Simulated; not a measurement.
Level: r2SCAN, no spin polarisation; 500 eV; 3×5×2 (shifted by 0, 0, 0.5 steps) mesh; fermi-dirac occupations (width 0.0265 eV); the program, fixed geometry.

Computed maps in the lattice plane spanned by a (left to right, 7.45 Å, 23 points from zero) and c (bottom to top, 9.78 Å, 26 points from zero), 91° apart, at height 0.249 along b. The fields are smooth PAW ones with compensation charges, not the true ones near nuclei.

Valence density. Digits on a logarithmic scale: 0 up to 0.03 e/Å³, each further digit a factor of 1.6, 9 from 1.3 e/Å³ up:
```
57875311124567776531013
23443211235679997642001
01121112346799999642000
12222222356899999753100
34444333346799998643212
56666543335678877543234
78987653223456665433346
89999753211233443333457
99999753100011222223467
99999753100001111112457
78997642000133432112346
56766532001467764211234
44555432113699996310123
23456664324799997411112
23578987534699996311222
34699999753468864212233
35799999853234432222333
34799999852112233333333
33579998642212456665433
22356765433224689987532
11223333333335899998632
33443222333346899999742
57875322223335899998633
89998521122224689987435
99999531112234566654235
89998521112345555431124
```

ELF. Ten even steps from '0' (0.00) to '9' (0.89):
```
68886300025776778730001
13331000267654356762000
00000000377530014673000
01111000378510004674000
56776411378631025773013
77678751157755557862147
65456874125777788631377
41014685101456665211586
30002676100001110002686
41004675100000000001686
54456773000023321001477
77788740000378874100146
46653100002798887300012
01124653003895587300000
00289998601788897200000
00697469930378873000111
01783008950024420000121
11796249830000000000122
00499998500000168751011
00048863001101799997200
00000000011103984379610
13431000111104970059810
57886100011003885389701
88888400000001599998204
98478610000011145541006
89888510001356653100005
```

The cell is LaTeF. Which atoms lie within 0.2 Å of this plane, and where (fractions of a and c)?

La at (0.22, 0.34), La at (0.72, 0.16), F at (0.09, 0.04), F at (0.59, 0.46), Te at (0.09, 0.65), Te at (0.60, 0.85). The whole cell:
```
La F Te
1.0
     7.45332    0.04781   -0.04255
     0.02546    3.93395    0.04688
    -0.05592    0.11571    9.78057
La F Te
4 4 4
Direct
  0.22406 0.24871 0.34223
  0.27450 0.75814 0.84836
  0.72384 0.24539 0.15606
  0.78181 0.75867 0.65247
  0.08853 0.24298 0.03754
  0.40836 0.75274 0.53597
  0.58579 0.24778 0.46106
  0.91083 0.75016 0.96508
  0.09054 0.25492 0.65161
  0.40119 0.74749 0.15145
  0.59835 0.23592 0.85424
  0.91546 0.77888 0.34812
```

Origin: a known structure type with other elements, at an estimated volume, so it need not be a known compound. Caveats: atoms or cell far from equilibrium; f levels without a U or exact exchange are poorly placed.

Timing: the run behind this (12 atoms in its input) took 1.8 min of wall time on one thread (processor not recorded). Launch command: `dft run input.yaml --threads 1 --pin off --max-ram 2560MiB --backend cpu --events-out ev --progress --plain --runs-dir out`. The program was a development build.
